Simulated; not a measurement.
**Polymorphs of Sc2GaN2**

Theory: DFT PBE, scalar-relativistic, plane waves, PAW. Settings: cutoff 420 eV, Γ-centred meshes spaced at most about 0.3 Å⁻¹, and about 0.25 Å⁻¹ or finer for metals (2π included), Gaussian smearing. Spin is collinear in cells that carry moments; the others ran without spin or lost their moments.

Energies over the elements count from the elements' standard structures at the same level (N₂ as a molecule), with no fitted energy shifts.

These are static total energies at zero pressure. Only the structures computed here compete, so a lower one can exist. A magnetic state wasn't ruled out in cells without spin, among them I4/mmm at 13.5 Å³/atom, P-3m1, I4/mmm at 16.8 Å³/atom, P4/mmm. Another magnetic order may lie lower.

Invented guesses were relaxed alike, and ends that match in structure, energy and magnetic state were merged. ΔE counts from the first row. Coordination counts N atoms around Ga and Sc (those within 1.25 times the shortest such distance or 1.15 times the sum of covalent radii, 1.27 where that leaves under three; a plus sign parts nearer from farther groups; the shortest distance is added where it exceeds 1.18 times the sum of covalent radii; a slash parts the counts of unlike sites). The ends were matched against large subsets of the Crystallography Open Database and the Materials Project, so a missing match doesn't prove that a structure is unreported.

| # | reached from | type and space group | atoms | Å³/atom | coordination | ΔE (meV/atom) | gap on mesh (eV) | moments | in databases |
| --- | --- | --- | --- | --- | --- | --- | --- | --- | --- |
| 1 | Cs2HgO2 type (I4/mmm) | I4/mmm (No. 139) | 5 | 13.5 | Sc 5, Ga 2 from 2.4 Å | 0 | 0.00 | none | no match |
| 2 | a relaxed cell, shaken at random and relaxed again | P-1 (No. 2) | 10 | 16.2 | Sc 4, Ga 1 | 112 | 0.00 | none | no match |
| 3 | Er2SO2 type (P-3m1) | P-3m1 (No. 164) | 5 | 17.2 | Sc 4, Ga 6 from 3.5 Å | 239 | 0.00 | none | no match |
| 4 | TbNi2P2 type (I4/mmm) | I4/mmm (No. 139) | 5 | 16.8 | Sc 4, Ga 8 from 3.3 Å | 415 | 0.00 | none | no match |
| 5 | random cell | P-6m2 (No. 187) | 5 | 14.3 | Sc 3/2+3, Ga 2+3 | 1587 | 0.00 | parallel, 0.4 μB | no match |
| 6 | random cell | P4/mmm (No. 123) | 5 | 26.9 | Sc 2, Ga 8 from 3.5 Å | 1726 | 0.00 | none | no match |

The lowest: Space group I4/mmm (No. 139), tetragonal, a = 3.135 Å, c = 13.716 Å. Sc has 5 N at 2.18–2.22 Å, 8 Sc at 3.14–3.16 Å and 4 Ga at 3.20 Å; Ga is surrounded by 2 N at 2.37 Å, 4 Ga at 3.14 Å and 8 Sc at 3.20 Å; around N lie 5 Sc at 2.18–2.22 Å and 1 Ga at 2.37 Å. Its energy over the elements is −1.27 eV/atom. Whether it is stable depends on the other phases of the system, which aren't compared here. An observed structure of this formula, if there is one, may be missing.

Space group I4/mmm (No. 139). a = 3.135 Å, b = 3.135 Å, c = 13.716 Å, α = 90.00°, β = 90.00°, γ = 90.00°
```tsv
atom	site	symmetry	x	y	z
Sc	4e	4mm	0.0000	0.0000	0.3320
Ga	2a	4/mmm	0.0000	0.0000	0.0000
N	4e	4mm	0.5000	0.5000	0.3271
```

The second: Space group P-1 (No. 2), triclinic, a = 3.623 Å, b = 6.445 Å, c = 7.262 Å, α = 100.4°, β = 104.1°, γ = 90.2°. Sc on its first site has 1 N at 2.02 Å, 3 N at 2.16–2.23 Å, 2 Ga at 3.06 Å and 3 Sc at 3.10–3.12 Å; around Sc on its second site lie 4 N at 2.09–2.22 Å, 2 Ga at 2.95–3.08 Å and 3 Sc at 3.08–3.10 Å; Ga has 1 N at 2.08 Å, 1 Ga at 2.64 Å and 4 Sc at 2.95–3.08 Å; N on its first site is surrounded by 1 Ga at 2.08 Å and 4 Sc at 2.16–2.23 Å; 1 more site not described. Counting N atoms around Ga and Sc, the first has Sc 5, Ga 2 from 2.4 Å and the second has Sc 4, Ga 1. Shaken at random and relaxed again, row 3 falls into row 2, 128 meV/atom lower, so it is a saddle point or a shallow minimum. Cells without such a test can be saddle points. Some structure types and database cells were kept out of the candidates from the start, so a known form may be missing.
